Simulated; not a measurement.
## Relaxing AcIrSi in the BaPtSb-type structure

The computed numbers are results of PBEsol, scalar-relativistic (no spin polarisation) in a plane-wave PAW code at 600 eV, 8×8×8 k-mesh, Gaussian smearing of 0.05 eV. The datasets are the program's generated set soft_2.

The structure was built from a prototype; whether the compound forms in it isn't claimed.

Starting cell:

```
Ac Ir Si
1.0
     4.52743    0.00000    0.00000
    -2.26372    3.92087    0.00000
     0.00000    0.00000    4.87585
Ac Ir Si
1 1 1
Direct
  0.00000 0.00000 0.00000
  0.66667 0.33333 0.50000
  0.33333 0.66667 0.50000
```

The first steps of the search for zero pressure:

```tsv
run	level	k-mesh	kind	V (Å³/atom)	P (GPa)	gap on the mesh (eV)
1	PBEsol	6×6×4	fixed cell	28.85	-17.0	metal
```

(1) At which volume does PBEsol reach zero pressure?

Answer:

(1) 22.76 Å³/atom, about 21.1 % under the start.

The steps that followed:

```tsv
run	level	k-mesh	kind	V (Å³/atom)	P (GPa)	E − E(final) (meV/atom)	gap on the mesh (eV)
2	PBEsol	6×6×4	shape and atoms relaxed, volume fixed	28.85	-16.0	–	metal
3	PBEsol	6×6×4	shape and atoms relaxed, volume fixed	27.41	-13.9	–	metal
4	PBEsol	6×6×4	shape and atoms relaxed, volume fixed	26.04	-11.4	–	metal
5	PBEsol	6×6×4	shape and atoms relaxed, volume fixed	24.74	-8.0	–	metal
6	PBEsol	6×6×4	shape and atoms relaxed, volume fixed	23.50	-3.6	–	metal
7	PBEsol	6×6×4	shape and atoms relaxed, volume fixed	22.71	0.0	–	metal
8	PBEsol	8×8×8	shape and atoms relaxed, volume fixed	22.71	0.3	0.0	metal
9	PBEsol	8×8×8	shape and atoms relaxed, volume fixed	22.80	-0.2	0.0	metal
10	PBEsol	8×8×8	shape and atoms relaxed, volume fixed	22.76	0.0	0.0	metal
```

The final structure (symmetry read at 0.01 Å). The structure is hexagonal, space group P-6m2 (No. 187). Conventional cell: a = 4.145 Å, b = 4.145 Å, c = 4.590 Å, α = 90.00°, β = 90.00°, γ = 120.00°. Around Ac (site symmetry -6m2) lie 6 Ir at 3.32 Å and 6 Si at 3.32 Å. Around Ir (site symmetry -6m2) lie 3 Si at 2.39 Å. Si (site symmetry -6m2) has 3 Ir at 2.39 Å as nearest neighbours. (Neighbours are counted to 15 % beyond the shortest distance.)

```tsv
atom	site	symmetry	x	y	z
Ac	1a	-6m2	0.0000	0.0000	0.0000
Ir	1f	-6m2	0.6667	0.3333	0.5000
Si	1d	-6m2	0.3333	0.6667	0.5000
```

At the final geometry the gap, band path included, is zero (metallic). The equation of state gives B0 = 112 GPa and B0′ = 4.0. Against the elements' standard states, run alike and uncorrected, the formation energy is -0.80 eV/atom. The runs in the table took roughly 6 core-minutes.

These numbers lack spin–orbit coupling.
